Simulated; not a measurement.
Settings compared: FeS2

The input file (plane waves):

```yaml
crystal:
  lattice:
    - [4.531414, 0.0, 0.0]
    - [0.0, 5.455808, 0.0]
    - [0.0, 0.0, 3.382525]
  atoms:
    - { symbol: Fe, position: [0.0, 0.0, 0.0] }
    - { symbol: Fe, position: [0.5, 0.5, 0.5] }
    - { symbol: S, position: [0.2134, 0.369, 0.0] }
    - { symbol: S, position: [0.7866, 0.631, 0.0] }
    - { symbol: S, position: [0.7134, 0.131, 0.5] }
    - { symbol: S, position: [0.2866, 0.869, 0.5] }
  symmetry: { tolerance: 0.0003 }
kpoints:
  mp_grid: { grid: [4, 4, 5], shift: [0, 0, 0] }
magnetization:
  spin_polarized: false
scf:
  occupations: { method: fermi_dirac }
hamiltonian:
  pseudopotentials: { kind: paw }
  xc: r2scan
basis:
  ecutwfc: 500
output:
  forces: true
  stress: true
  eigenvalues: true
```

Run with:

```bash
dft run input.yaml --threads 1 --pin off --max-ram 2560MiB --backend cpu --events-out ev --progress --plain --runs-dir out
```

Origin of the cell: a known structure type with other elements, at an estimated volume, so it need not be a known compound.

The smearing width isn't typed, so it takes its default of 0.1 eV.

Output of this run (shortened):

```
Pseudopotentials: kind: paw
Pseudopotential: Fe, paw, valence charge 16, recommended cutoff 500 eV (meta_gga), Fe.paw
Pseudopotential: S, paw, valence charge 6, recommended cutoff 500 eV (meta_gga), S.paw
Functional definition: r2SCAN
  exchange = r2scan_x(k0 = k0, k1 = k1, a1 = a1)
  correlation = r2scan_c
Crystal: 6 atoms, lattice volume = 83.625 Å³
Basis set: ecut = 500 eV, 2127 PW (Γ), exchange–correlation on 144×160×100 points (64 copies of the dense FFT grid, shifted against one another)
Bands: 34, of which v1, the nominal top of the filled ones, is band 28 counted from 1 (27 counted from 0)
Symmetry: 8 space group operations
Space group: Pnnm (ITA 58), of the structure as read, at distance tolerance 1.3e-3 Å
[… 7 lines left out …]
Initial density: superposition of atomic densities (neutral atoms: chi_scale 0, normalization atom), corrected by the library's trained network
Functional: x = r2scan, c = r2scan; τ floored in thin density (d = 2e-4 eV/Å³)
SCF iter   1: F=—  HF=-12597.747440 eV  Δρ=1.24e-2  dr2=6.69e-2  dr2_τ=1.66e-1
SCF iter   2: F=—  HF=-12597.989031 eV  Δρ=8.53e-3  dr2=2.29e-2  dr2_τ=1.74e-3
SCF iter   3: F=—  HF=-12597.999050 eV  Δρ=1.07e-2  dr2=7.53e-2  dr2_τ=1.26e-3  recentre
SCF iter   4: F=—  HF=-12597.993047 eV  Δρ=3.72e-3  dr2=4.06e-3  dr2_τ=3.61e-4
SCF iter   5: F=—  HF=-12597.994364 eV  Δρ=5.42e-4  dr2=1.77e-4  dr2_τ=1.10e-5
SCF iter   6: F=—  HF=-12597.994403 eV  Δρ=1.01e-4  dr2=7.06e-6  dr2_τ=7.75e-7
SCF iter   7: F=—  HF=-12597.994398 eV  Δρ=5.68e-5  dr2=3.03e-6  dr2_τ=7.79e-8
SCF iter   8: F=-12597.994398 eV  HF=-12597.994398 eV  Δρ=1.03e-5  dr2=9.53e-8  dr2_τ=3.18e-9
SCF 1 converged in 8 iterations: F = -12597.994398 eV  dr2 = 9.53e-8
SCF converged after 8 iterations
Free energy (F): -12597.994398 eV
Harris-Foulkes:  -12597.994398 eV  (|F-HF|=5.33e-8)
Internal energy: -12597.992181 eV  (E = F + TS)
E sigma→0 (E₀):  -12597.993289 eV
Entropy (-TS):   -0.002217 eV (-0.369 meV/atom)
Fermi energy:    12.276888 eV
--- Per-component energies (eV) ---
  E_band       = -567.672274
  E_kinetic    = 1140.575564
  E_local      = -6271.216801  (includes V_loc(G=0)·N_el)
  E_nonlocal   = 545.859766
  E_hartree    = 2673.208783
  E_xc         = -597.358784
  E_vxc        = -720.050354  (∫ρ·V_xc dr)
  E_paw        = -5188.436970  (= ΣΔE_a)
  E_vpaw       = -651.150765  (= ΣTr[D̂ρ^β])
  E_aug_tail   = 0.000527  (compensation charges beyond the density's cutoff)
  E_vtau       = 41.912905  (kinetic-family band-sum trace: ∫τ·v_τ [+ j·A + Jᵃ·Aᵃ] dr)
  E_ewald      = -4899.606250
  E_core_change = -1.018017  (= ΣΔE_core)
  E_smearing   = -0.002217  (= −TS)
  Σ components = -12597.994398   (vs F -12597.994398, Δ=0.00e0)
--- Forces (eV/Å), atoms counted from 1 ---
  atom   1  Fe    -0.000000    -0.000000    -0.000000
  atom   2  Fe     0.000000     0.000000    -0.000000
  atom   3  S     -0.469018     0.410524    -0.000000
  atom   4  S      0.469018    -0.410524     0.000000
  atom   5  S     -0.469018    -0.410524     0.000000
  atom   6  S      0.469018     0.410524    -0.000000
  max |Σ_I F_I| component: 5.55e-17 eV/Å
--- Stress (GPa, compression-positive) ---
       -6.293707       0.000000      -0.000000
        0.000000      -4.688376       0.000000
       -0.000000       0.000000      -1.525944
  P = ⅓ Tr σ = -4.1693 GPa (-41.693 kbar)
```

The same input was run again with these changes:

1. `hamiltonian.xc` r2scan → pbesol
2. `basis.ecutwfc` 500 → "200 eV"; typed moments: none
3. `scf.occupations` { method: fermi_dirac } → { method: fixed }; `scf.max_iter` default → 50

```json
{"run": "base", "end": "converged", "SCF iterations": "8", "P (GPa)": "-4.17", "max force component (eV/Å)": "0.469", "moment (μB)": "–", "ΔE(σ→0) (meV/atom)": "0"}
{"run": "1", "end": "converged", "SCF iterations": "7", "P (GPa)": "-9.75", "max force component (eV/Å)": "0.256", "moment (μB)": "–", "ΔE(σ→0) (meV/atom)": "–"}
{"run": "2", "end": "converged", "SCF iterations": "11", "P (GPa)": "1.91", "max force component (eV/Å)": "0.744", "moment (μB)": "–", "ΔE(σ→0) (meV/atom)": "5573.21"}
{"run": "3", "end": "converged", "SCF iterations": "8", "P (GPa)": "-4.17", "max force component (eV/Å)": "0.470", "moment (μB)": "–", "ΔE(σ→0) (meV/atom)": "-0.13"}
```

Energies are compared only where functional, datasets, charge and starting cell are the same.

Not properties of the system: run 2 (too coarse or loose: `basis.ecutwfc` = "200 eV").

Run 2: the cutoff lies below the datasets' advice.

The base run took 11 s on 1 thread of Arm Neoverse V2, with other jobs on the host, peak memory 0.53 GiB, from the program's own first density.
